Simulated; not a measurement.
## Calculated ¹⁴N nuclear quadrupole resonance for P3N5

Cell: a COD entry, ions relaxed with PBE at fixed cell.

Space group Cc (No. 9); a = 8.1208, b = 5.8343, c = 9.1600 Å, β = 115.81°.

| site | Wyckoff | site symmetry | x | y | z |
| --- | --- | --- | --- | --- | --- |
| P1 | 4a | 1 | 0.5031 | 0.0221 | 0.0026 |
| P3 | 4a | 1 | 0.6356 | 0.7017 | 0.3115 |
| P5 | 4a | 1 | 0.3636 | 0.2969 | 0.1971 |
| N7 | 4a | 1 | 0.9939 | 0.0050 | 0.2667 |
| N9 | 4a | 1 | 0.6473 | 0.8656 | 0.4524 |
| N11 | 4a | 1 | 0.3697 | 0.1534 | 0.0555 |
| N13 | 4a | 1 | 0.6404 | 0.8502 | 0.1519 |
| N15 | 4a | 1 | 0.3534 | 0.1310 | 0.3472 |

One atom of each set is listed; the run and its k-mesh use a cell of 16 atoms with edges of 5.00, 5.00, 9.16 Å.

Computed with an electronic-structure code: DFT, r2SCAN, plane waves and PAW, scalar-relativistic, 500 eV cutoff, Γ-centred 6×6×4 k-points, Fermi–Dirac smearing 0.02 eV.

¹⁴N: I = 1, Q = 20.44 mb (year-2017 value). Static lattice, zero field.

Task: Predict the zero-field ¹⁴N lines of each site.

Result: For I = 1 the lines are ν± = (3/4)|C_Q|(1 ± η/3) and ν₀ = |C_Q|η/2.

```csv
site,atoms,V_zz (10²¹ V/m²),C_Q (MHz),η,line frequencies (MHz)
N7,2,7.30,3.61,0.38,"0.692, 2.36, 3.05"
N9,2,6.07,3.00,0.31,"0.460, 2.02, 2.48"
N11,2,6.28,3.10,0.24,"0.369, 2.14, 2.51"
N13,2,-8.20,-4.05,0.02,"0.0308, 3.03, 3.06"
N15,2,-8.11,-4.01,0.04,"0.0805, 2.97, 3.05"
```

At N9 and N11 V_zz runs parallel to the line that joins its two neighbours (within 2°) in each case. At N13 and N15 V_zz stands upright on the plane through its three neighbours (within 4°) in each case. At N7 V_zz points along the line of its two bonds (within 2°).

The largest force is 0.3 eV/Å, so the atoms aren't at the calculated equilibrium and relaxing them would move these values. The database positions were far from equilibrium, so the relaxed structure may not be the compound's real one.

Cost: the run behind this (16 atoms in its input) needed 91 s of wall time on one thread of Intel Xeon Platinum 8375C (Ice Lake). Command: `dft run input.yaml --threads 1 --pin off --max-ram 2560MiB --backend cpu --events-out ev --progress --plain --runs-dir out`. The host was shared, and the program was a development build.
